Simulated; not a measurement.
Stability checks on a candidate for SiO₂

It was reached by relaxing an invented guess, and it needn't be the stable form of this composition.

The calculation used DFT PBE+D3(BJ), scalar-relativistic, plane waves, PAW. The final run on the 3-atom cell used 420 eV, a Γ-centred 12×12×6 mesh, 0.02 eV smearing and no spin polarisation.

```
Si O
1.0
     2.68651    0.00000    0.00000
    -1.34325    2.32658    0.00000
     0.00000    0.00000    4.60007
Si O
1 2
Cartesian
  0.0000 0.0000 0.0000
  1.3433 0.7755 0.9156
  0.0000 1.5511 3.6845
```

Energies over the elements count from the elements' standard structures at the same level (O₂ as a molecule), with no fitted energy shifts.

**Question.** These tests were run: energy against the elements; phonons on a 3×3×2 q mesh; elastic tensor. What do they show?

**Answer.**

```
                       test                         result
energy against the elements                 −2.536 eV/atom
  phonons on a 3×3×2 q mesh  no imaginary mode on the mesh
             elastic tensor         least eigenvalue 6 GPa
```

It fails none of these tests. Whether a mixture of other phases lies lower isn't tested here.

The run for the phonons used a 12×12×6 k mesh. The run for the elastic tensor used a 12×12×6 k mesh.

Wall times, where recorded: PBE+D3(BJ) single point (3 atoms), 0.55 s; PBE+D3(BJ) cell relaxation (2 runs, 3 atoms), 4.2 to 7.7 s each; PBE+D3(BJ) elastic-constant run (3 atoms), 46 s; PBE+D3(BJ) phonon run, 2.3 min. They ran on one thread of Intel Xeon 6975P-C (Granite Rapids). Each time covers all that its run computed. The hosts were shared, and the program was a development build.
